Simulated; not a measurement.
Yb2Pt2Pb: settings compared

Input:

```yaml
crystal:
  lattice:
    - [7.770726, 0.0, 0.0]
    - [0.0, 7.770726, 0.0]
    - [0.0, 0.0, 3.650515]
  atoms:
    - { symbol: Yb, position: [0.1727, 0.6727, 0.5] }
    - { symbol: Yb, position: [0.3273, 0.1727, 0.5] }
    - { symbol: Yb, position: [0.8273, 0.3273, 0.5] }
    - { symbol: Yb, position: [0.6727, 0.8273, 0.5] }
    - { symbol: Pb, position: [0.0, 0.0, 0.0] }
    - { symbol: Pb, position: [0.5, 0.5, 0.0] }
    - { symbol: Pt, position: [0.3749, 0.8749, 0.0] }
    - { symbol: Pt, position: [0.1251, 0.3749, 0.0] }
    - { symbol: Pt, position: [0.6251, 0.1251, 0.0] }
    - { symbol: Pt, position: [0.8749, 0.6251, 0.0] }
  symmetry: { tolerance: 0.0003 }
kpoints:
  mp_grid: { grid: [3, 3, 5], shift: [0, 0, 0] }
magnetization:
  spin_polarized: false
scf:
  occupations: { method: fermi_dirac }
hamiltonian:
  pseudopotentials: { kind: paw }
  xc: r2scan
basis:
  ecutwfc: 500
output:
  forces: true
  stress: true
  eigenvalues: true
```

Run with:

```bash
dft run input.yaml --threads 1 --pin off --max-ram 2560MiB --backend cpu --events-out ev --progress --plain --runs-dir out
```

Origin of the cell: a known structure type with other elements, at an estimated volume, so it need not be a known compound.

The smearing width isn't typed, so it takes its default of 0.1 eV.

Output of this run (shortened):

```
Pseudopotentials: kind: paw
Pseudopotential: Yb, paw, valence charge 24, recommended cutoff 500 eV (meta_gga), Yb.paw
Pseudopotential: Pb, paw, valence charge 14, recommended cutoff 500 eV (meta_gga), Pb.paw
Pseudopotential: Pt, paw, valence charge 18, recommended cutoff 500 eV (meta_gga), Pt.paw
Functional definition: r2SCAN
  exchange = r2scan_x(k0 = k0, k1 = k1, a1 = a1)
  correlation = r2scan_c
Crystal: 10 atoms, lattice volume = 220.433 Å³
Basis set: ecut = 500 eV, 5613 PW (Γ), exchange–correlation on 240×240×108 points (64 copies of the dense FFT grid, shifted against one another)
Bands: 118, of which v1, the nominal top of the filled ones, is band 98 counted from 1 (97 counted from 0)
Symmetry: 16 space group operations
[… 11 lines left out …]
Initial density: superposition of atomic densities (neutral atoms: chi_scale 0, normalization atom), corrected by the library's trained network
Functional: x = r2scan, c = r2scan; τ floored in thin density (d = 2e-4 eV/Å³)
SCF iter   1: F=—  HF=-129222.759662 eV  Δρ=4.64e-2  dr2=4.61e0  dr2_τ=1.16e-1  defer=3
SCF iter   2: F=—  HF=-129234.350564 eV  Δρ=3.10e-1  dr2=1.97e2  dr2_τ=4.61e-1  defer=68  recentre
SCF iter   3: F=—  HF=-129222.570267 eV  Δρ=2.73e-2  dr2=1.72e0  dr2_τ=1.46e-2  defer=19
SCF iter   4: F=—  HF=-129222.309240 eV  Δρ=4.60e-3  dr2=1.06e-1  dr2_τ=2.32e-3  defer=59
SCF iter   5: F=—  HF=-129222.298079 eV  Δρ=2.22e-3  dr2=2.48e-2  dr2_τ=3.46e-4  defer=59
[… 6 lines left out …]
SCF iter  12: F=—  HF=-129222.297253 eV  Δρ=5.43e-5  dr2=5.26e-6  dr2_τ=2.79e-8  defer=66
SCF iter  13: F=—  HF=-129222.297254 eV  Δρ=1.28e-5  dr2=5.82e-7  dr2_τ=3.11e-8  defer=66
SCF iter  14: F=—  HF=-129222.297254 eV  Δρ=1.31e-5  dr2=3.58e-7  dr2_τ=1.86e-8  defer=66
SCF iter  15: F=—  HF=-129222.297254 eV  Δρ=8.97e-6  dr2=1.53e-7  dr2_τ=2.06e-9  defer=66
SCF iter  16: F=-129222.297254 eV  HF=-129222.297254 eV  Δρ=2.18e-6  dr2=1.33e-8  dr2_τ=3.21e-10
SCF 1 converged in 16 iterations: F = -129222.297254 eV  dr2 = 1.33e-8
SCF converged after 16 iterations
Free energy (F): -129222.297254 eV
Harris-Foulkes:  -129222.297254 eV  (|F-HF|=3.20e-9)
Internal energy: -129221.793354 eV  (E = F + TS)
E sigma→0 (E₀):  -129222.045304 eV
Entropy (-TS):   -0.503900 eV (-50.390 meV/atom)
Fermi energy:    16.358825 eV
--- Per-component energies (eV) ---
  E_band       = -480.665349
  E_kinetic    = 4595.444847
  E_local      = -32300.994433  (includes V_loc(G=0)·N_el)
  E_nonlocal   = 3642.245134
  E_hartree    = 13687.129334
  E_xc         = -2075.783349
  E_vxc        = -2583.163592  (∫ρ·V_xc dr)
  E_paw        = -88225.356078  (= ΣΔE_a)
  E_vpaw       = -1376.137199  (= ΣTr[D̂ρ^β])
  E_aug_tail   = 0.000637  (compensation charges beyond the density's cutoff)
  E_vtau       = 167.683158  (kinetic-family band-sum trace: ∫τ·v_τ [+ j·A + Jᵃ·Aᵃ] dr)
  E_ewald      = -28548.881299
  E_core_change = 4.401852  (= ΣΔE_core)
  E_smearing   = -0.503900  (= −TS)
  Σ components = -129222.297254   (vs F -129222.297254, Δ=0.00e0)
--- Forces (eV/Å), atoms counted from 1 ---
  atom   1  Yb    -0.091863    -0.091863     0.000000
[… 4 lines left out …]
  atom   6  Pb     0.000000    -0.000000    -0.000000
  atom   7  Pt    -0.131543    -0.131543     0.000000
  atom   8  Pt     0.131543    -0.131543     0.000000
  atom   9  Pt     0.131543     0.131543    -0.000000
  atom  10  Pt    -0.131543     0.131543    -0.000000
  max |Σ_I F_I| component: 1.11e-16 eV/Å
--- Stress (GPa, compression-positive) ---
        0.765832       0.000000      -0.000000
        0.000000       0.765832      -0.000000
       -0.000000      -0.000000      -0.568169
  P = ⅓ Tr σ = 0.3212 GPa (3.212 kbar)
```

The same input was run again with these changes:

1. `hamiltonian.dispersion` default → d3bjatm; `basis.xc_grid` default → 1
2. `basis.xc_grid` default → 4; `kpoints.mp_grid.grid` [3, 3, 5] → [2, 2, 2]; `magnetization` { spin_polarized: false } → { spin_polarized: true } (starts: flip); typed moments: none
3. `scf.lower_state_search` default → standard; `hamiltonian.hubbard` default → { sites: [{ species: Yb, l: f, u_eff: 5.0 }], double_counting: fll }
4. `scf.eigensolver.kind` default → davidson

| run | end | SCF iterations | P (GPa) | max force component (eV/Å) | moment (μB) | ΔE(σ→0) (meV/atom) |
| --- | --- | --- | --- | --- | --- | --- |
| base | converged | 16 | 0.32 | 0.132 | – | 0 |
| 1 | converged | 16 | -0.77 | 0.134 | – | – |
| 2 | converged | 28 | 1.62 | 0.128 | 1.36 | 75.81 |
| 3 | converged | 15 | 1.91 | 0.145 | – | – |
| 4 | converged | 15 | 0.32 | 0.132 | – | 0.00 |

Energies are compared only where functional, datasets, charge and starting cell are the same.

Not properties of the system: run 2 (too coarse or loose: `kpoints.mp_grid.grid` = [2, 2, 2]).

Caveats of the base run: f shells without a U or exact exchange are poorly placed; no spin polarisation, so a magnetic state may lie lower; no spin-orbit coupling, though heavy elements are present; the k mesh is coarse if the cell is a metal.

Run 2: one start, so the magnetic state may not be the lowest; spin is on but no moment was typed.

The base run took 22 s on 1 thread of AMD EPYC 9R45 96-Core Processor (Zen 5) (shared host), peak memory 1.1 GiB, from the program's own first density.
